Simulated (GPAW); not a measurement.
The system is ErS.

```
Er S
1.0
     0.00000    2.72100    2.72100
     2.72100    0.00000    2.72100
     2.72100    2.72100    0.00000
Er S
1 1
Direct
  0.50000 0.50000 0.50000
  0.00000 0.00000 0.00000
```

The cell comes from a database or a generator and needn't be the stable form of this composition.

Base run:

- Program: GPAW 26.7.0
- Functional: LDA
- Potentials or basis: the program's PAW data sets (release 1.2.1) made for this functional
- Cutoff: 800 eV
- Basis: pw
- k mesh: 6 × 6 × 6
- Occupations: gaussian, width 0.05 eV
- Spin: collinear spin, ferromagnetic start
- Starting moments: [3.0, 0.0] μB
- Hubbard terms: Er f U = 6 eV

Its results: band gap on the k mesh none (metal or under the smearing width); pressure -2.2 GPa.

Problem. The run is repeated on the same cell with these changes: spin from collinear spin, ferromagnetic start to no spin polarisation; hubbard terms from Er f U = 6 eV to Er f U = 7 eV. What comes out?

Solution. Band gap on the k mesh none (metal or under the smearing width); pressure 2.7 GPa.

Several settings changed at once, so the effect can't be laid on one alone.

Caveats: one-centre terms of the f shell are cut off; the magnetic or orbital state may not be the lowest (some runs); spin-orbit coupling is left out, which moves the levels of the heavy elements (some runs); U without spin polarisation on a metal has little footing (some runs).

Of two timed runs behind this (LDA+U single point; inputs of 2 atoms), the shorter took 19 s of wall time and the longer 43 s, on one thread of Intel Xeon 6975P-C (Granite Rapids). The hosts were shared, so the times are rough.
